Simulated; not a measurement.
Computed with DFT PBE, scalar-relativistic, plane waves, PAW. Settings: cutoff 420 eV, Γ-centred meshes spaced at most about 0.3 Å⁻¹, and about 0.25 Å⁻¹ or finer for metals (2π included), Gaussian smearing. No spin polarisation.

Each guess is relaxed in cell and atoms at zero pressure, on a coarse mesh first where it starts far from rest and then on a converged one. The steps can't lower the symmetry of the start, but it can rise. Energies are static (0 K, no zero-point motion).

Two unrelaxed guesses for Zn5S2O3:

A.

```cif
data_structure
_symmetry_space_group_name_H-M 'R-3m:H'
_symmetry_Int_Tables_number 166
_cell_length_a 3.4698
_cell_length_b 3.4698
_cell_length_c 42.4964
_cell_angle_alpha 90.000
_cell_angle_beta 90.000
_cell_angle_gamma 120.000
_cell_volume 443.09
loop_
_atom_site_label
_atom_site_type_symbol
_atom_site_symmetry_multiplicity
_atom_site_Wyckoff_symbol
_atom_site_fract_x
_atom_site_fract_y
_atom_site_fract_z
_atom_site_occupancy
Zn1 Zn 6 c 0.66667 0.33333 0.03333 1
Zn2 Zn 6 c 0.00000 0.00000 0.10000 1
Zn3 Zn 3 b 0.33333 0.66667 0.16667 1
S1 S 6 c 0.66667 0.33333 0.13333 1
O1 O 6 c 0.33333 0.66667 0.06667 1
O2 O 3 a 0.00000 0.00000 0.00000 1
```

B.

```cif
data_structure
_symmetry_space_group_name_H-M 'I4/mmm'
_symmetry_Int_Tables_number 139
_cell_length_a 3.4698
_cell_length_b 3.4698
_cell_length_c 24.5353
_cell_angle_alpha 90.000
_cell_angle_beta 90.000
_cell_angle_gamma 90.000
_cell_volume 295.40
loop_
_atom_site_label
_atom_site_type_symbol
_atom_site_symmetry_multiplicity
_atom_site_Wyckoff_symbol
_atom_site_fract_x
_atom_site_fract_y
_atom_site_fract_z
_atom_site_occupancy
Zn1 Zn 4 e 0.50000 0.50000 0.10000 1
Zn2 Zn 4 e 0.00000 0.00000 0.20000 1
Zn3 Zn 2 a 0.00000 0.00000 0.00000 1
S1 S 4 e 0.50000 0.50000 0.40000 1
O1 O 4 e 0.50000 0.50000 0.20000 1
O2 O 2 b 0.50000 0.50000 0.00000 1
```

**Question.** Where do they end, and which end is lower?

**Answer.** A ends lower, by 37 meV/atom. A: R-3m at 14.8 Å³/atom → R-3m at 12.6 Å³/atom; B: I4/mmm at 14.8 Å³/atom → I4/mmm at 12.9 Å³/atom. Counting O or S atoms around Zn (for each partner element, those within 1.25 times its shortest distance or 1.15 times the sum of covalent radii, where it is the nearest in units of that sum or under 1.3; a plus sign parts groups by distance over the sum of covalent radii; the shortest distance is added where it exceeds 1.18 times the sum of covalent radii; a slash parts the counts of unlike sites), the end of A has Zn 6/6 from 2.2 Å and the end of B has Zn 2+4/6. End of A. Conventional cell: a = 3.301 Å, c = 39.955 Å. Zn on a site of symmetry 3m is surrounded by 6 O at 2.24–2.25 Å; S has 6 Zn at 2.46–2.47 Å; O on a site of symmetry 3m has 6 Zn at 2.25 Å; 3 more sites not described. End of B. Conventional cell: a = 3.400 Å, c = 22.399 Å. Zn on a site of symmetry 4mm is surrounded by 2 O at 2.24–2.31 Å and 4 S at 2.41 Å; around S lie 6 Zn at 2.34–2.41 Å; O on a site of symmetry 4mm has 1 Zn at 1.95 Å and 5 Zn at 2.31–2.41 Å; 3 more sites not described.

Ends held by symmetry can be saddle points. Neither end is the lowest form computed: that has S and O ordered on rock salt sites, space group I4/mmm (No. 139) and lies 55 meV/atom below the better end. Some types were kept out of the candidates beforehand, so the set may lack a known form.
